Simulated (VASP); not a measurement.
Runs of VASP 6.6.1 on CoP. The structure is cubic, space group Fm-3m (No. 225). Conventional cell: a = 4.622 Å, b = 4.622 Å, c = 4.622 Å, α = 90.00°, β = 90.00°, γ = 90.00°. Co (site symmetry m-3m) has 6 P at 2.31 Å as nearest neighbours. Around P (site symmetry m-3m) lie 6 Co at 2.31 Å. The cell was built by a generator and needn't be a form met in nature.

| task | level | cell | k mesh | cutoff (eV) | smearing | screening parameter | grid for exact exchange (PRECFOCK) | mesh quality | gap on the mesh (eV) | pressure (GPa) | moment (μB) |
| --- | --- | --- | --- | --- | --- | --- | --- | --- | --- | --- | --- |
| single point | HSE(alpha, omega) | as given | 5 × 5 × 5 | 520 | fermi-dirac 0.05 eV | 0.2 | Fast | coarse | none | -1.6 | 0.21 |
| single point | HSE(alpha, omega) | as given | 5 × 5 × 5 | 520 | fermi-dirac 0.05 eV | 0.4 | Fast | coarse | none | -0.5 | (b) |
| single point | HSE(alpha, omega) | as given | 5 × 5 × 5 | 520 | fermi-dirac 0.05 eV | 0.15 | Fast | coarse | none | (a) | 0.21 |
| phonons | PBE | relaxed | 7 × 7 × 7 | 600 | gaussian 0.02 eV | - | - | not flagged | - | - | 0.09 |
| single point | HSE(alpha, omega) | as given | 5 × 5 × 5 | 520 | fermi-dirac 0.05 eV | 0.1 | Fast | coarse | none | -2.2 | 0.21 |
| single point | HSE(alpha, omega) | as given | 5 × 5 × 5 | 520 | fermi-dirac 0.05 eV | 0.3 | Fast | coarse | none | -1.2 | 0.21 |

Alike in all rows: potentials or basis VASP PAW PBE potentials, release 64 (Co, P); spin collinear, ferromagnetic start.

Fill in the values left out.

(a) -1.9; (b) 0.22.

Caveats: some runs use coarse meshes; the PAW data sets were made with another functional, which shifts forces and pressure a little (some runs).

A k mesh can miss the band edges.

A gap of «none» marks a metal or a gap under the smearing width.

Not every run made on this cell is shown here.

Wall-clock times: PBE phonon run, 2.3 min; HSE(alpha single point (5 runs, 2 atoms), 5.7 to 6.3 min each. They ran on one MPI rank of Intel Xeon Platinum 8488C (Sapphire Rapids). Launch command: `mpirun -np 1 vasp_std > vasp.out`. Each time covers all that its run computed. The hosts were shared with other jobs.
